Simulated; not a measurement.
The calculation used DFT PBE, scalar-relativistic, plane waves, PAW. All cells share a 420 eV cutoff and Γ-centred k meshes spaced at most about 0.3 Å⁻¹ (about 0.25 or finer for metals, 2π included). No spin polarisation in the final relaxations.

Temperature and zero-point effects are left out.

Compare these two cells of Be2CdS3, each relaxed at this level.

A.

Space group P-6m2 (No. 187). a = 5.595 Å, b = 5.595 Å, c = 4.175 Å, α = 90.00°, β = 90.00°, γ = 120.00°
```csv
atom,site,symmetry,x,y,z
Be,1e,-6m2,0.6667,0.3333,0.0000
Be,1f,-6m2,0.6667,0.3333,0.5000
Cd,1a,-6m2,0.0000,0.0000,0.0000
S,3k,mm2,0.1839,0.8161,0.5000
```

B.

Space group I4/mmm (No. 139). a = 6.290 Å, b = 6.290 Å, c = 7.430 Å, α = 90.00°, β = 90.00°, γ = 90.00°
| atom | site | symmetry | x | y | z |
| --- | --- | --- | --- | --- | --- |
| Be | 4d | -4m2 | 0.0000 | 0.5000 | 0.2500 |
| Cd | 2a | 4/mmm | 0.0000 | 0.0000 | 0.0000 |
| S | 4c | mmm. | 0.0000 | 0.5000 | 0.0000 |
| S | 2b | 4/mmm | 0.0000 | 0.0000 | 0.5000 |

Task: Which form is favoured at zero pressure, and by what margin per atom?

Result: B is lower, by 0.35 eV/atom. A has space group P-6m2 (No. 187), 18.9 Å³/atom and no gap on its mesh; B has space group I4/mmm (No. 139), 24.5 Å³/atom and no gap. Counting S atoms around Be and Cd (those within 1.25 times the shortest such distance or 1.15 times the sum of covalent radii; a plus sign parts nearer from farther groups; the shortest distance is added where it is long for a bond; a slash parts the counts of unlike sites), A has Be 6 from 2.8 Å/12 from 3.5 Å, Cd 6 and B has Be 2, Cd 4+2 from 3.1 Å. The lower one is the more open, so pressure narrows the difference. Even the lower one lies +0.38 eV/atom against the reference forms of the elements (uncorrected), so neither is stable at this level. In A, Be on its first site is surrounded by 2 Be at 2.09 Å and 3 Cd at 3.23 Å; around Cd lie 6 S at 2.74 Å and 3 Be at 3.23 Å; S is surrounded by 2 S at 2.51 Å, 2 Cd at 2.74 Å, 2 Be at 2.80 Å and 2 S at 3.09 Å; 1 more site not described. In B, Be is surrounded by 2 S at 1.86 Å, 4 Cd at 3.65 Å and 4 S at 3.65 Å; around Cd lie 4 S at 3.14 Å, 8 Be at 3.65 Å and 2 S at 3.72 Å; S on a site of symmetry mmm has 2 Be at 1.86 Å, 2 Cd at 3.14 Å and 2 S at 3.14 Å; 1 more site not described. Both come from invented guesses. A third cell relaxed alike, in Cmc2_1, lies 1.22 eV/atom below the lower of the two.

A magnetic state wasn't ruled out in cells without spin, among them P-6m2, I4/mmm. Cells relaxed within their symmetry can be saddle points.

Cost: 3 of the runs behind this (PBE cell relaxation; inputs of 6 to 12 atoms) needed 37 s to 1.7 min of wall time each, on one thread of Intel Xeon Platinum 8488C (Sapphire Rapids). Launch command: `dft run input.yaml --threads 1 --pin off --max-ram 2560MiB --backend cpu --events-out ev --progress --plain --runs-dir out`. The hosts were shared with other jobs. The program was a development build.
